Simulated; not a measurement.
Trial structures of As3O2: starts and ends

The calculation used an electronic-structure code, DFT PBE, scalar-relativistic, plane waves, PAW. Settings: cutoff 420 eV, Γ-centred meshes spaced at most about 0.3 Å⁻¹, and about 0.25 Å⁻¹ or finer for metals (2π included), Gaussian smearing. No spin polarisation in the final relaxations.

Each guess was relaxed in cell and atoms at zero pressure, within the symmetry of its start. These are static total energies at zero pressure. Coordination counts O atoms around As (those within 1.25 times the shortest such distance or 1.15 times the sum of covalent radii; a plus sign parts nearer from farther groups; the shortest distance is added where it is long for a bond; a slash parts the counts of unlike sites).

| guess | made from | start group | V start (Å³/atom) | end group | V end (Å³/atom) | coordination at the end | gap on mesh (eV) | E over the lowest end (meV/atom) |
| --- | --- | --- | --- | --- | --- | --- | --- | --- |
| 1 | B3Ru2 type | P6_3/mmc | 16.8 | P6_3/mmc | 16.1 | As 3 from 3.1 Å/6 from 2.2 Å | 0 | 89 |
| 2 | random cell | Cmmm | 21.0 | Cmmm | 17.5 | As 1 from 2.2 Å/2+4 from 2.5 Å | 0 | 872 |
| 3 | Ni3Se2 type | R32 | 15.4 | R32 | 15.6 | As 2 | 0 | 0 |
| 4 | Pr2O3 type | P321 | 15.9 | P321 | 19.4 | As 2 | 0 | 237 |
| 5 | K2Au3 type | Immm | 18.3 | ? | ? | ? | ? | ? |
| 6 | Rb2P3 type | Fmmm | 19.8 | Fmmm | 16.6 | As 2 | 0 | 76 |

Guess 5 as it starts:

```yaml
crystal:
  lattice:
    - [-2.13835, 2.43241, 4.38811]
    - [2.13835, -2.43241, 4.38811]
    - [2.13835, 2.43241, -4.38811]
  atoms:
    - { symbol: As, position: [0.00000, 0.00000, 0.00000] }
    - { symbol: As, position: [0.25360, 0.50000, 0.75360] }
    - { symbol: As, position: [0.74640, 0.50000, 0.24640] }
    - { symbol: O, position: [0.69700, 0.19700, 0.50000] }
    - { symbol: O, position: [0.30300, 0.80300, 0.50000] }
```

**Question.** Predict the end of this guess and its energy over the lowest end.

**Answer.** It ends in space group Immm (No. 71), with a = 5.278 Å, b = 5.320 Å, c = 6.216 Å, 17.5 Å³/atom and no gap. It lies 55 meV/atom over the lowest end, above guess 3 and below guess 6. Counting O atoms around As, this end has As 2/4+4 from 2.9 Å and the lowest (guess 3) has As 2.

```cif
data_structure
_symmetry_space_group_name_H-M 'P 1'
_symmetry_Int_Tables_number 1
_cell_length_a 4.8684
_cell_length_b 4.8684
_cell_length_c 4.8684
_cell_angle_alpha 114.348
_cell_angle_beta 113.756
_cell_angle_gamma 100.654
_cell_volume 87.28
loop_
_atom_site_label
_atom_site_type_symbol
_atom_site_fract_x
_atom_site_fract_y
_atom_site_fract_z
_atom_site_occupancy
As1 As 0.00000 0.00000 0.00000 1
As2 As 0.22154 0.72154 0.50000 1
As3 As 0.77846 0.27846 0.50000 1
O1 O 0.23419 0.50000 0.73419 1
O2 O 0.76581 0.50000 0.26581 1
```

Energies over the elements count from the elements' standard structures at the same level (O₂ as a molecule), with no fitted energy shifts.

**Question.** Is the lowest end bound against the elements?

**Answer.** Yes: its formation energy is −0.15 eV/atom. It lies below the elements, which doesn't yet make it stable against other compounds or structures.

For metals, differences of a few meV/atom aren't resolved. No dispersion correction is applied, so the spacing and binding between layers, chains or molecules are poorly described (Immm, P6_3/mmc, P321), and this can change margins and order among such cells. In R32, Immm, P321, Cmmm an odd number of electrons in the primitive cell allows no gap without spin; a larger cell or a magnetic state could open one. A magnetic state wasn't ruled out in cells without spin, among them R32, Immm, P321, Cmmm. The reference form of As is held partly by dispersion forces, which this level lacks. Cells relaxed within their symmetry can be saddle points. A lower structure may well exist outside this small set. Some candidate types were left out of the draw beforehand, so a known form may be missing.

Timing: 6 of the runs behind this (PBE cell relaxation; inputs of 5 to 10 atoms) needed 3.7 to 49 min of wall time each (median 8.4 min), on one thread of Arm Neoverse N1. Launch command: `dft run input.yaml --threads 1 --pin off --max-ram 2560MiB --backend cpu --events-out ev --progress --plain --runs-dir out`. The hosts were shared, and the program was a development build.
